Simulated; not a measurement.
GdP (rocksalt structure)

Method: r²SCAN, scalar-relativistic; collinear spin; PAW, 500 eV, 10×10×10 k-mesh, Gaussian smearing of 0.05 eV. The datasets are the program's generated set soft_2.

```
Gd P
1.0
     0.00000    2.87055    2.87055
     2.87055    0.00000    2.87055
     2.87055    2.87055    0.00000
Gd P
1 1
Direct
  0.50000 0.50000 0.50000
  0.00000 0.00000 0.00000
```

The cell was built from a prototype; rock salt is the usual structure of such lanthanide and actinide compounds.

Magnetic state: ferromagnetic, site spin moments Gd 7.00; P -0.11 μB.

The cell has space group Fm-3m (read at 0.01 Å). In it the stress is 0.06, 0.06, 0.06, 0.00, 0.00, 0.00 GPa and the largest force component 0.000 eV/Å. Each change below starts from this cell, without further relaxation. Stress is in GPa, positive in compression, in the order xx, yy, zz, yz, xz, xy; energies are counted from the cell above and are free energies with the smearing's entropy, which match forces and stress in a metal.

What happens when atom 1 (Gd) is moved by 0.08 Å along y?

The energy changes by 14.2 meV per cell, and the force on it along the shift is -0.359 eV/Å (−F/u = 4.49 eV/Å²). Stress: 0.02, 0.69, 0.02, 0.00, 0.00, 0.00.
| atom | Fx (eV/Å) | Fy | Fz |
| --- | --- | --- | --- |
| Gd1 | 0.000 | -0.359 | 0.000 |
| P2 | 0.000 | 0.359 | 0.000 |
In a harmonic crystal the energy would rise by −½F·u = ½ × 4.49 × 0.08² eV = 14.4 meV, which matches.

A single strain component, atoms carried along, gave the stress -0.74, -4.96, -0.74, 0.00, 0.00, 0.00. Which component, and about how large?

An engineering strain of 3 % in yy; the energy changes by 23.0 meV per cell.

All atoms and the cell are disturbed at random:
```xyz
2
Lattice="0.0370 2.8461 2.8558 2.8777 0.0279 2.8649 2.9240 2.9015 -0.0185" Properties=species:S:1:pos:R:3 pbc="T T T"
Gd    3.0204    2.9099    2.9380
P    -0.1011   -0.0221   -0.0869
```
Give the energy change, the stress and the forces.

167.3 meV per cell; stress 2.98, 0.33, 2.60, 0.25, -0.84, -1.56 GPa. The gap on the mesh goes from zero (metallic) to 0.16 eV. Spin moments: Gd 6.97; P -0.09 μB.
| atom | Fx (eV/Å) | Fy | Fz |
| --- | --- | --- | --- |
| Gd1 | -0.920 | -0.196 | -0.793 |
| P2 | 0.920 | 0.196 | 0.793 |

Without a U the 4f levels of Gd lie too near the Fermi level, so their share of the states there, and what hangs on it, is overstated. Spin–orbit coupling, which matters for such heavy elements, is left out. The run wasn't fully tested for a lower electronic state. Site moments are of spin, integrated over atomic spheres. The moments were started parallel, and the real magnetic order may be another.

Timing: 4 timed runs behind this (inputs of 2 atoms) needed 23 s to 2.7 min of wall time each, on 2 threads of Intel Xeon Platinum 8488C (Sapphire Rapids). Launch command: `dft run input.yaml --threads 2 --pin off --max-ram 2662MiB --backend cpu --events-out ev --progress --plain --runs-dir out`. The hosts were shared, and the program was a development build.
